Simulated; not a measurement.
## Relaxing Ru3N

Method: DFT PBE, scalar-relativistic, plane waves, PAW. Cutoff 420 eV, Γ-centred k mesh, Gaussian smearing, no spin polarisation in the final step.

Ru3N was placed on the BiF3 (D0_3) structure type (Fm-3m, No. 225), with N in place of Bi, Ru in place of F, at a guessed volume.

```
Ru N
1.0
     0.00000    2.97194    2.97194
     2.97194    0.00000    2.97194
     2.97194    2.97194    0.00000
Ru N
3 1
Direct
  0.50000 0.50000 0.50000
  0.25000 0.25000 0.25000
  0.75000 0.75000 0.75000
  0.00000 0.00000 0.00000
```

Steps on the 6×6×6 mesh (4 atoms). 5 of 5 steps are shown, and the free energy counts from the last. Trial steps that were taken back and renewals of the plane-wave basis can be among the rows.

| step | ΔF (meV/atom) | V (Å³/atom) | P (GPa) |
| --- | --- | --- | --- |
| 1 | 27.2 | 13.12 | -12.25 |
| 2 | 20.9 | 11.89 | 13.51 |
| 3 | -0.5 | 12.51 | -1.19 |
| 4 | -0.8 | 12.45 | -0.01 |
| 5 | 0.0 | 12.45 | -0.06 |

A final relaxation ran on a 14×14×14 mesh. The relaxed crystal, Fm-3m (No. 225):

```cif
data_structure
_symmetry_space_group_name_H-M 'Fm-3m'
_symmetry_Int_Tables_number 225
_cell_length_a 5.8417
_cell_length_b 5.8417
_cell_length_c 5.8417
_cell_angle_alpha 90.000
_cell_angle_beta 90.000
_cell_angle_gamma 90.000
_cell_volume 199.35
loop_
_atom_site_label
_atom_site_type_symbol
_atom_site_symmetry_multiplicity
_atom_site_Wyckoff_symbol
_atom_site_fract_x
_atom_site_fract_y
_atom_site_fract_z
_atom_site_occupancy
Ru1 Ru 4 b 0.50000 0.00000 0.00000 1
Ru2 Ru 8 c 0.25000 0.75000 0.75000 1
N1 N 4 a 0.00000 0.00000 0.00000 1
```

```yaml
Volume_per_atom: 12.46 Å³
Density: 10.57 g/cm³
Energy_over_the_elements: 1.29 eV/atom
Gap_on_the_14×14×14_mesh: 0 eV (a metal)
```

Energies over the elements count from the elements' standard structures at the same level (N₂ as a molecule), with no empirical corrections.

The final run used a 14×14×14 mesh on its 4-atom cell and 0.10 eV smearing. The k mesh leaves about 4 meV/atom of noise in metals.

Symmetry constrained the relaxation, so the result can be a saddle point.

Cost: 3 runs of about 0.38 core-minutes in all, on Intel Xeon 6975P-C (Granite Rapids) (shared hosts).